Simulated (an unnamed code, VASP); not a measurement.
**TiO: VASP beside the unnamed code**

```
Ti O
1.0
     2.70834    0.00000    0.00000
     0.00000    2.70834    0.00000
     0.00000    0.00000    2.70834
Ti O
1 1
Direct
  0.00000 0.00000 0.00000
  0.50000 0.50000 0.50000
```

The cell comes from a database or a generator and needn't be the stable form of this composition.

Alike in both runs: task single point; functional HSE(alpha, omega); k mesh 5 × 5 × 5; occupations fermi-dirac, width 0.05 eV; no spin polarisation.

|  | VASP | unnamed code |
| --- | --- | --- |
| version | VASP 6.6.1 | unnamed code |
| potentials or method | VASP PAW PBE potentials, release 64 (Ti_sv, O) | unnamed-code PAW |
| plane-wave cutoff (eV) | 520 | 420 |
| valence electrons in the cell | 18 | 18 |

VASP gave:

| Quantity | Value |
| --- | --- |
| gap on the k mesh at the Fermi level (eV) | none |
| pressure (GPa) | -19.8 |

**Question.** What did the unnamed code give for the same quantities?

**Answer.** gap on the k mesh at the Fermi level (eV): none; pressure (GPa): -20.3.

A gap of «none» marks a metal or a gap that the smearing closes.

Caveats: the k mesh is coarse (spacing up to 0.46 Å⁻¹), so the values aren't converged, least of all with exact exchange; the PAW data sets were made with another functional, which shifts forces and pressure a little (VASP); the pressure holds a Pulay correction of +0.5 GPa for the finite cutoff (unnamed code); the PAW data sets come from PBE, with cores solved anew for the run's functional, which leaves a small shift of forces and pressure (unnamed code); the thresholds are loose for stress (unnamed code).

Cost of the runs:

- unnamed code: 12 s of wall time on 1 thread of an Intel Xeon at 2.3 GHz, started by `dft run input.yaml --threads 1 --pin off --max-ram 3584MiB --backend cpu --events-out ev --progress --plain --runs-dir out`.

Each time is that of a single run on a shared host, so it is rough. A time includes anything else that the run computed. The unnamed code was a development build. These times show the scale of the cost.
